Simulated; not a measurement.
**Two states of CaCuBr₂O₂**

```
Cu O Ca Br
1.0
    -0.00165    3.89526    0.00152
     3.89232   -0.00165    0.00203
     1.94081    1.94343   -8.66998
Cu O Ca Br
1 2 1 2
Direct
  0.97879 0.00684 0.01623
  0.44144 0.00774 0.99800
  0.96862 0.50524 0.01460
  0.38643 0.41460 0.20357
  0.21400 0.14555 0.67024
  0.78777 0.79008 0.35533
```

Level: PBE, with U_eff = 2.76 eV on Cu d, U_eff = 6.06 eV on O p (all-electron-ortho-atomic projectors); 420 eV; 5×5×2 (shifted by 0, 0.5, 0 steps) mesh; fermi-dirac occupations (width 0.1 eV); the program, fixed geometry.

State A: Cu1 up, O2 up, Br5 down (collinear spin). State B: Cu1 up, O2 up, Br5 up (collinear spin).

**Question.** Compare the two self-consistent states.

**Answer.** State B is lower by 1.1 meV an atom at zero smearing. So small a gap isn't resolved on this mesh where a state is a metal.

| state | free energy (meV/atom) | largest moment in a small sphere (μB) | net moment (μB/cell) | gap on mesh (eV) | pressure (GPa) | largest force (eV/Å) |
| --- | --- | --- | --- | --- | --- | --- |
| A | 1.2 | 0.80 | 0.93 | metal | -0.6 | 2.74 |
| B | 0.0 | 0.81 | 2.72 | metal | -0.5 | 2.69 |

Origin: a cell with a point defect, so it need not be a known compound. Caveats: the k mesh is coarse if the cell is a metal; atoms or cell far from equilibrium.

Cost: of two timed runs behind this (inputs of 6 atoms), the shorter took 84 s of wall time and the longer 1.8 min, on one thread (processor not recorded). The program was a development build.
